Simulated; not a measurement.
The calculation used DFT PBE, scalar-relativistic, plane waves, PAW. Cutoff 420 eV, Γ-centred meshes of about 0.25 Å⁻¹ or finer for metals and 0.3 Å⁻¹ for insulators (2π included), Gaussian smearing. No spin polarisation.

Relaxed structures of Si3Se2, with energies over the first row. Coordination counts Se atoms around Si (those within 1.25 times the shortest such distance or 1.15 times the sum of covalent radii, 1.27 where that leaves under three; the shortest distance is added where it exceeds 1.18 times the sum of covalent radii; a slash parts the counts of unlike sites).

```csv
#,form,sites,V (Å³/atom),coordination,ΔE (meV/atom)
1,I-4m2,"Si 4f, 2a; Se 4e",26.9,Si 2/8 from 3.9 Å,0
2,P-4m2,"Si 2g, 1a; Se 2f",27.8,Si 2/8 from 3.9 Å,0
```

A further structure, relaxed alike:

```yaml
crystal:
  lattice:
    - [1.75483, 1.01315, 9.97221]
    - [-1.75483, 1.01315, 9.97221]
    - [0.00000, -2.02631, 9.97221]
  atoms:
    - { symbol: Si, position: [0.50000, 0.50000, 0.50000] }
    - { symbol: Si, position: [0.88610, 0.88610, 0.88610] }
    - { symbol: Si, position: [0.11390, 0.11390, 0.11390] }
    - { symbol: Se, position: [0.26708, 0.26708, 0.26708] }
    - { symbol: Se, position: [0.73292, 0.73292, 0.73292] }
```

**Question.** Where does it fall in the ranking, and at what energy?

**Answer.** It is the highest, 163 meV/atom above row 1, with space group R-3m (No. 166) and 21.3 Å³/atom. Counting Se atoms around Si, this cell has Si 3/6 from 3.6 Å and row 1 has Si 2/8 from 3.9 Å. Row 1 holds Si–Si nets (shortest 2.33 Å); in this cell the shortest Si–Si distance is 2.57 Å, near bonding range too. Si on a site of symmetry -3m is surrounded by 6 Si at 2.57 Å; Si on a site of symmetry 3m has 3 Se at 2.48 Å and 3 Si at 2.57 Å; Se has 3 Si at 2.48 Å.

For metals, differences of a few meV/atom aren't resolved. No dispersion correction is applied, so the spacing and binding between layers, chains or molecules are poorly described (I-4m2, P-4m2, R-3m), and this can change margins and order among such cells. With atoms moved at random, row 1 came back. Row 2 and the further cell had no clear such test and can be saddle points.

Wall-clock times, where recorded: PBE cell relaxation (3 runs, 5 atoms), 3.5 to 7 min each on one thread; PBE phonon run, 43 min on 3 threads. They ran on Intel Xeon at 2.5 GHz (Skylake/Cascade Lake). Launch command of the longest: `dft run input.yaml --threads 3 --pin off --max-ram 7680MiB --backend cpu --events-out ev --progress --plain --runs-dir out`. This isn't a like-for-like benchmark. The hosts were shared, so the times are rough. The program was a development build.
